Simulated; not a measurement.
Two free-standing sheets computed with an electronic-structure code: MgBr2 (2H monolayer, relaxed with r2SCAN, a = 3.747 Å); RuBr2 (1T monolayer, relaxed with r2SCAN, a = 3.744 Å). Levels count from the vacuum; they are Kohn-Sham or hybrid levels of free sheets, without interface dipoles, strain from stacking or quasiparticle shifts. Computed values alone, no measurements; non-magnetic cells, some hypothetical.

```tsv
level	MgBr2 valence top (eV)	MgBr2 conduction bottom (eV)	RuBr2 valence top (eV)	RuBr2 conduction bottom (eV)
r2SCAN	-7.50	-2.90	-5.10	-3.57
HSE06	-7.91	-2.96	-5.94	-3.14
HSE06+SOC	-7.70	-2.96	-5.92	-3.14
PBE0	-8.28	-2.63	-6.35	-2.78
```

**Work out the band offsets of the pair with HSE06+SOC.** Valence offset: -5.92 − (-7.70) = 1.78 eV, with RuBr2 on top. Conduction offset: |-2.96 − (-3.14)| = 0.18 eV, with RuBr2 lower.

**Which type of alignment is that, and where do carriers collect?** Type I: both edges of RuBr2 lie inside the gap of MgBr2, so electrons and holes collect in RuBr2. All levels in the table give this type.

**What is the lattice mismatch?** (3.744 − 3.747)/3.747 = -0.1 %, small enough for a commensurate stack with little strain.

**Do the edges of MgBr2 straddle the water redox levels at pH 0, −4.44 and −5.67 eV?** The conduction bottom, -2.96 eV, lies 1.48 eV above H⁺/H₂, and the valence top, -7.70 eV, 2.03 eV below O₂/H₂O: yes, before overpotentials and solvation.

Only the levels marked +SOC include spin-orbit coupling.

Where an edge lies off the special points, it is a point of the mesh or the k point where a search put PBE's edge or least direct gap, reused for the other functionals, whose own edges may lie a little apart.

The meshes of the hybrids are coarse, so their gaps aren't converged to the digits shown.

Run times: 14 timed runs behind this (inputs of 3 atoms) took 5.8 to 56 s of wall time each (median 14 s), on 2 threads of AMD EPYC 7R13 (Zen 3), plus one NVIDIA H100 GPU for 10 of the runs. Among them: PBE band structure (2 runs), 5.8 to 7.7 s each on 2 threads; HSE06 single point (2 runs), 17 to 29 s each on one NVIDIA H100 GPU, with 2 threads. Each time covers all that its run computed. The hosts were shared, so the times are rough. The program was a development build.
